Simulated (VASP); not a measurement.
## From VASP inputs to the unnamed code: MgTe (rocksalt)

INCAR

```
LREAL = .FALSE.
ISMEAR = -1
LCHARG = .FALSE.
NSW = 0
ISIF = 2
NBANDS = 11
EDIFF = 1E-7
NELM = 120
IBRION = -1
GGA = PE
LASPH = .TRUE.
PREC = Accurate
SIGMA = 0.02
LWAVE = .FALSE.
ENCUT = 520
```

KPOINTS

```
KPOINTS created by Atomic Simulation Environment
0
Gamma
8 8 8
0 0 0
```

KPOINTS_OPT

```
special points
7
Reciprocal
0.0000000000 0.0000000000 0.0000000000 1
0.5000000000 0.0000000000 0.5000000000 1
0.5000000000 0.2500000000 0.7500000000 1
0.3750000000 0.3750000000 0.7500000000 1
0.5000000000 0.5000000000 0.5000000000 1
0.6250000000 0.2500000000 0.6250000000 1
0.0750000000 0.0750000000 0.1500000000 1
```

POSCAR

```
Mg Te
 1.0000000000000000
    -0.0000000000000000    2.9754042771491207    2.9754042771491207
     2.9754042771491207   -0.0000000000000000    2.9754042771491207
     2.9754042771491207    2.9754042771491207    0.0000000000000000
 Mg  Te
   1   1
Cartesian
 -0.0000000000000000 -0.0000000000000000  0.0000000000000000
  2.9754042771491203  2.9754042771491203  2.9754042771491203
```

VASP ran with the recommended PBE PAW datasets (8 valence electrons in the cell).

**Question.** Translate these files to an unnamed-code input.

**Answer.** 

```yaml
crystal:
  lattice:
    - [0.0, 2.9754042771, 2.9754042771]
    - [2.9754042771, 0.0, 2.9754042771]
    - [2.9754042771, 2.9754042771, 0.0]
  atoms:
    - { symbol: Mg, position: [0.0, 0.0, 0.0] }
    - { symbol: Te, position: [0.5, 0.5, 0.5] }
kpoints:
  mp_grid: { grid: [8, 8, 8] }
  band_path:
    path:
      - [[0.0, 0.0, 0.0], [0.5, 0.0, 0.5], [0.5, 0.25, 0.75], [0.375, 0.375, 0.75], [0.0, 0.0, 0.0], [0.5, 0.5, 0.5], [0.625, 0.25, 0.625], [0.5, 0.25, 0.75], [0.5, 0.5, 0.5], [0.375, 0.375, 0.75]]
      - [[0.625, 0.25, 0.625], [0.5, 0.0, 0.5]]
    npoints: 10
hamiltonian:
  xc: pbe
scf:
  occupations: { method: fermi_dirac, width: 0.02 }
  n_extra_bands: 4
output:
  forces: true
  stress: true
  eigenvalues: true
```

Other inputs would serve too.

```tsv
	VASP	unnamed code
gap between bands v and c	0.43 eV	0.45 eV
least direct gap	2.17 eV	2.18 eV
pressure	0.5 GPa	0.6 GPa
```

Datasets and cutoffs are each program's own. VASP's cell holds 8 valence electrons and the unnamed code's 26. The unnamed code's stress includes a Pulay correction; VASP's doesn't. The unnamed code solved a whole band path, VASP its corner points and band edges.

The PBE single point behind this (2 atoms in its input) took 16 s of wall time on one MPI rank of Intel Xeon Platinum 8488C. The command was `mpirun -np 1 vasp_std`. The host was shared with other jobs, which can slow a run.
